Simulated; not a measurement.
All numbers below come from DFT PBE, scalar-relativistic, plane waves, PAW. Cutoff 420 eV, Γ-centred meshes of about 0.25 Å⁻¹ or finer for metals and 0.3 Å⁻¹ for insulators (2π included), Gaussian smearing. No spin polarisation.

A search over trial structures of Tl2Cu2GeTe gave this relaxed cell.

Space group P-3m1 (No. 164). a = 4.310 Å, b = 4.310 Å, c = 9.801 Å, α = 90.00°, β = 90.00°, γ = 120.00°
```json
{"atom": "Tl", "site": "2d", "symmetry": "3m.", "x": "0.6667", "y": "0.3333", "z": "0.8000"}
{"atom": "Cu", "site": "2d", "symmetry": "3m.", "x": "0.6667", "y": "0.3333", "z": "0.5168"}
{"atom": "Ge", "site": "1b", "symmetry": "-3m.", "x": "0.0000", "y": "0.0000", "z": "0.5000"}
{"atom": "Te", "site": "1a", "symmetry": "-3m.", "x": "0.0000", "y": "0.0000", "z": "0.0000"}
```

Question: Is this structure dynamically stable?

Answer: As far as tested, yes. The phonons on a 2×2×1 q mesh of the computed 6-atom cell show no imaginary mode. (Phonon run: 12×12×4 k mesh, Gaussian smearing of 0.10 eV.) After random moves of the atoms it relaxes back. The optical modes at Γ run from 14 to 213 cm⁻¹, and the highest mode on the mesh lies at 247 cm⁻¹. Tl is surrounded by 1 Cu at 2.77 Å and 3 Te at 3.17 Å; Cu is surrounded by 3 Ge at 2.49 Å, 3 Cu at 2.51 Å and 1 Tl at 2.77 Å; Ge is surrounded by 6 Cu at 2.49 Å; around Te lie 6 Tl at 3.17 Å.

These runs have no spin–orbit coupling, which can matter for Te and Tl. Phonons of metals hang on the k mesh and the smearing.

Wall-clock times, where recorded: PBE cell relaxation (6 atoms), 67 s on one thread; PBE phonon run, 8.2 min on 3 threads. They ran on AMD EPYC 9R45 (Zen 5). Launch command of the longer: `dft run input.yaml --threads 3 --pin off --max-ram 7680MiB --backend cpu --events-out ev --progress --plain --runs-dir out`. Each time covers all that its run computed. The hosts were shared with other jobs. The program was a development build.
